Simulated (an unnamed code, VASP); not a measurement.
Two plane-wave programs on Fe

```
Fe
1.0
     2.31275    0.00000    0.00000
     0.00000    2.31275    0.00000
     0.00000    0.00000    2.31275
Fe
1
Direct
  0.00000 0.00000 0.00000
```

Alike in both runs: task single point; functional revPBE; k mesh 15 × 15 × 15; occupations fermi-dirac, width 0.1 eV; no spin polarisation.

|  | VASP | unnamed code |
| --- | --- | --- |
| version | VASP 6.6.1 | unnamed code |
| potentials or method | VASP PAW PBE potentials, release 64 (Fe) | plane waves (420 eV) with PAW, scalar-relativistic |
| plane-wave cutoff (eV) | 520 | 420 |
| valence electrons in the cell | 8 | 16 |

The unnamed code gave:

```
pressure (GPa) : -7.0
```

Q: Estimate VASP's values.

A: Pressure (GPa): -7.6.

The two sets of potentials don't hold the same shells in valence.

Caveats: the PAW data sets were made with another functional, which shifts forces and pressure a little (VASP); the run has no spin polarisation. Spin polarisation is off, so any magnetic state and its effect on volume and gap are missing.

Run times:

|  | VASP | unnamed code |
| --- | --- | --- |
| wall time | not given | 0.63 s |
| run on | 1 core | 2 threads |
| processor | Intel Xeon Platinum 8488C (Sapphire Rapids) | Arm Neoverse V2 |
| launch command | `mpirun -np 1 vasp_std > vasp.out` | not recorded |

Each run was timed once on a host shared with other jobs, which can slow it. A run may also have computed things that aren't shown. The unnamed code was a development build.
